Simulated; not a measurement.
An ordered 4-atom cell of LiLaO2 on the rocksalt lattice (R-3m), relaxed with r2SCAN, was run under altered settings. All numbers are computed, without spin polarisation but where a row says otherwise.

```
CELL_PARAMETERS angstrom
1.81552 1.04819 5.03883
-1.81552 1.04819 5.03883
0.00000 -2.09638 5.03883
ATOMIC_POSITIONS crystal
Li 0.00000 0.00000 0.00000
La 0.50000 0.50000 0.50000
O 0.24764 0.24764 0.24764
O 0.75236 0.75236 0.75236
```

The base run's other keys:
```yaml
kpoints:
  mp_grid: { grid: [4, 4, 4] }
hamiltonian:
  xc: hse06
scf:
  occupations: { method: fixed }
  n_extra_bands: 5
```

It takes 17 iterations with 1109 plane waves at 420 eV and 13 k points, and leaves a mean stress of -1.08 GPa. The gap over this mesh is 5.383 eV. It ran on 4 threads of Arm Neoverse N1, on a shared host.

Outcomes, with energy and stress as changes against the base:
```tsv
setting	outcome	ΔF (meV/atom)	Δ mean stress (GPa)	gap on the mesh (eV)	iterations	wall time
PBE hybrid, exx coeff 0.1, omega 0.2078 1/Å	converged	–	+1.3	4.564	14	22 s
PBE hybrid, exx coeff 1.0, unscreened	converged	–	-5.4	13.033	23	30 s
scf.mixing.beta: 1.0	converged	0.0	0.0	5.383	18	25 s
```
A dash marks a value that wasn't obtained or can't be compared. Stress is positive in compression. The base took 26 s.

- PBE hybrid, exx coeff 0.1, omega 0.2078 1/Å. That is 10 % exact exchange, screened with ω = 0.2078 1/Å, against HSE06's 25 % screened at 0.208 1/Å. The mean stress moves by +1.3 GPa and the gap on the mesh by -0.819 eV (to 4.564). Totals of different functionals aren't comparable.
- PBE hybrid, exx coeff 1.0, unscreened. That is 100 % exact exchange, at all ranges, against HSE06's 25 % screened at 0.208 1/Å. The mean stress moves by -5.4 GPa and the gap on the mesh by +7.650 eV (to 13.033). Totals of different functionals aren't comparable.

Within 1 meV an atom, 0.1 GPa and 0.005 eV of the base stay: scf.mixing.beta: 1.0.

The runs are scalar-relativistic, without spin-orbit coupling.

The program warns that its thresholds are loose for a hybrid's stress.

The meshes of the hybrids are coarse, so their gaps aren't converged to the digits shown.
